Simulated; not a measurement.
**Settings compared: MnAs**

Launch command:

```bash
dft run input.yaml --threads 1 --pin off --max-ram 2560MiB --backend cpu --events-out ev --progress --plain --runs-dir out
```

Input:

```yaml
crystal:
  lattice:
    - [5.17192615, 2.58596308, 2.58596308]
    - [2.58596308, 5.17192615, 2.58596308]
    - [2.58596308, 2.58596308, 5.17192615]
  atoms:
    - { symbol: Mn, position: [0.0, 0.0, 0.0], spin: 3.9 }
    - { symbol: Mn, position: [0.5, 0.5, 0.5], spin: 3.9 }
    - { symbol: As, position: [0.25, 0.25, 0.25] }
    - { symbol: As, position: [0.75, 0.75, 0.75] }
kpoints:
  mp_grid: { grid: [6, 6, 6], shift: [0, 0, 0] }
magnetization:
  spin_polarized: true
scf:
  occupations: { method: fermi_dirac }
hamiltonian:
  pseudopotentials: { kind: paw }
  xc: r2scan
basis:
  ecutwfc: 500
output:
  forces: true
  stress: true
  eigenvalues: true
  write_density: true
  write_potential: true
  elf: true
  volumetric_format: npy
```

Origin of the cell: a known structure type with other elements, at an estimated volume, so it need not be a known compound.

The smearing width isn't typed, so it takes its default of 0.1 eV.

Output of this run (shortened):

```
basis.fft_grid_basis auto: the FFT boxes are laid along the combinations [[1, -1, 0], [0, 1, 0], [0, -1, 1]] of the cell's own vectors, 3.657, 6.334 and 3.657 Å long. The dense box has 27×48×27 points. […]
Pseudopotentials: kind: paw
Pseudopotential: Mn, paw, valence charge 15, recommended cutoff 500 eV (meta_gga), Mn.paw
Pseudopotential: As, paw, valence charge 15, recommended cutoff 500 eV (meta_gga), As.paw
Functional definition: r2SCAN
  exchange = r2scan_x(k0 = k0, k1 = k1, a1 = a1)
  correlation = r2scan_c
Crystal: 4 atoms, lattice volume = 69.171 Å³
Basis set: ecut = 500 eV, 1779 PW (Γ), FFT grids on a1−a2, a2, −a2+a3, exchange–correlation on 108×192×108 points (64 copies of the dense FFT grid, shifted against one another)
Bands: 41, of which v1, the nominal top of the filled ones, is band 30 counted from 1 (29 counted from 0)
Symmetry: 24 space group operations
[… 11 lines left out …]
Starting moments: Σ|m| = 7.8 μB on 2 of 4 sites
Functional: x = r2scan, c = r2scan; τ floored in thin density (d = 2e-4 eV/Å³)
SCF iter   1: F=—  HF=-17537.656309 eV  Δρ=3.14e-2  dr2=5.22e-1  dr2_τ=7.52e-3  dr2_m=3.36e-1  M=7.832 μB ∫|m|=8.403 μB
SCF iter   2: F=—  HF=-17537.970044 eV  Δρ=1.10e-2  dr2=2.04e-1  dr2_τ=1.71e-3  dr2_m=1.89e-2  M=7.833 μB ∫|m|=8.644 μB  defer=9  κ⁻¹=1.0e0(r=1)
SCF iter   3: F=—  HF=-17537.917382 eV  Δρ=1.21e-2  dr2=1.84e-1  dr2_τ=2.47e-3  dr2_m=3.55e-3  M=7.818 μB ∫|m|=8.803 μB  defer=95
SCF iter   4: F=—  HF=-17538.294527 eV  Δρ=7.32e-3  dr2=9.09e-2  dr2_τ=1.45e-3  dr2_m=1.53e-4  M=7.821 μB ∫|m|=8.802 μB  defer=102  κ⁻¹=1.0e0(r=1)
SCF iter   5: F=—  HF=-17538.697343 eV  Δρ=3.06e-3  dr2=2.22e-2  dr2_τ=1.51e-4  dr2_m=1.45e-4  M=7.840 μB ∫|m|=8.778 μB  defer=102  κ⁻¹=6.3e-2(r=2)
[… 8 lines left out …]
SCF iter  14: F=—  HF=-17538.754936 eV  Δρ=1.68e-5  dr2=3.81e-7  dr2_τ=9.41e-9  dr2_m=2.04e-8  M=7.859 μB ∫|m|=8.756 μB  defer=102  κ⁻¹=3.5e-6(r=8)
SCF iter  15: F=—  HF=-17538.754940 eV  Δρ=8.87e-6  dr2=1.24e-7  dr2_τ=5.48e-10  dr2_m=9.12e-9  M=7.859 μB ∫|m|=8.755 μB  defer=102  κ⁻¹=8.8e-5(r=8)
SCF iter  16: F=—  HF=-17538.754941 eV  Δρ=2.79e-6  dr2=5.61e-9  dr2_τ=7.32e-11  dr2_m=7.96e-10  M=7.860 μB ∫|m|=8.755 μB  defer=102  κ⁻¹=1.6e-5(r=8)
SCF iter  17: F=—  HF=-17538.754941 eV  Δρ=1.92e-6  dr2=1.71e-9  dr2_τ=3.64e-11  dr2_m=5.64e-10  M=7.860 μB ∫|m|=8.755 μB  defer=102  κ⁻¹=1.4e-6(r=8)
SCF iter  18: F=-17538.754941 eV  HF=-17538.754941 eV  Δρ=3.08e-6  dr2=1.84e-8  dr2_τ=5.51e-11  dr2_m=3.15e-10  M=7.859 μB ∫|m|=8.755 μB
SCF 1 converged in 18 iterations: F = -17538.754941 eV  dr2 = 1.84e-8
this state was not tested for a lower state beside it, because the mixer in use, unlike msr1, does not test its closes by its own steps (another_mixer; see scf.mixing.algorithm and scf.lower_state_search)
SCF converged after 18 iterations
Magnetization: 7.8595 μB (33.9297 up, 26.0703 down)
Absolute magnetization: 8.7515 μB (∫|ρ↑−ρ↓|, with the PAW one-centre terms)
Spin contamination: 0.4378 ħ² per cell (⟨S²⟩ above its minimum at these occupations)
Per-site moments (μB) at R_I (Å): [(3.922728, 1.066710), (3.922728, 1.066710), (-0.155738, 1.066710), (-0.155738, 1.066710)]
Free energy (F): -17538.754941 eV
Harris-Foulkes:  -17538.754941 eV  (|F-HF|=1.46e-8)
Internal energy: -17538.719103 eV  (E = F + TS)
E sigma→0 (E₀):  -17538.737022 eV
Entropy (-TS):   -0.035837 eV (-8.959 meV/atom)
Fermi energy:    13.044721 eV
--- Per-component energies (eV) ---
  E_band       = -990.125354
  E_kinetic    = 809.851694
  E_local      = -7110.682032  (includes V_loc(G=0)·N_el)
  E_nonlocal   = -838.196436
  E_hartree    = 3405.740433
  E_xc         = -366.018185
  E_vxc        = -488.302957  (∫ρ·V_xc dr)
  E_paw        = -6326.305827  (= ΣΔE_a)
  E_vpaw       = -204.686683  (= ΣTr[D̂ρ^β])
  E_aug_tail   = -0.000021  (compensation charges beyond the density's cutoff)
  E_vtau       = 30.400526  (kinetic-family band-sum trace: ∫τ·v_τ [+ j·A + Jᵃ·Aᵃ] dr)
  E_ewald      = -7109.627827
  E_core_change = -3.480902  (= ΣΔE_core)
[… 3 lines left out …]
--- Forces (eV/Å), atoms counted from 1 ---
  atom   1  Mn    -0.000000     0.000000     0.000000
  atom   2  Mn     0.000000    -0.000000    -0.000000
  atom   3  As    -0.000000     0.000000    -0.000000
  atom   4  As    -0.000000     0.000000     0.000000
  max |Σ_I F_I| component: 0.0 eV/Å
--- Stress (GPa, compression-positive) ---
        2.502419      -0.120705      -0.120705
       -0.120705       2.502419      -0.120705
       -0.120705      -0.120705       2.502419
  P = ⅓ Tr σ = 2.5024 GPa (25.024 kbar)
```

The same input was run again with these changes:

1. `hamiltonian.xc` r2scan → lda; `basis.ecutrho_ratio` default → 9
2. `hamiltonian.dispersion` default → d4; `scf.n_extra_bands` default → 16
3. `scf.occupations.method` fermi_dirac → gaussian; `scf.occupations.width` default → 0.025
4. `kpoints.mp_grid.grid` [6, 6, 6] → [4, 4, 4]

```
 run        end  SCF iterations  P (GPa)  max force component (eV/Å)  moment (μB)  ΔE(σ→0) (meV/atom)
base  converged              18     2.50                       0.000         7.86                   0
   1  converged              13    -9.96                       0.000         7.05                   –
   2  converged              18     1.12                       0.000         7.86                   –
   3  converged              17     2.31                       0.000         7.83               -0.57
   4  converged              18     3.42                       0.000         7.96                8.59
```

Energies are compared only where functional, datasets, charge and starting cell are the same.

Not properties of the system: run 4 (too coarse or loose: `kpoints.mp_grid.grid` = [4, 4, 4]).

Caveats of the base run: one start, so the magnetic state may not be the lowest; the k mesh is coarse if the cell is a metal.

The base run ran for 57 s on 1 thread of Arm Neoverse V1, on a shared host, peak memory 0.63 GiB, from the program's own first density.
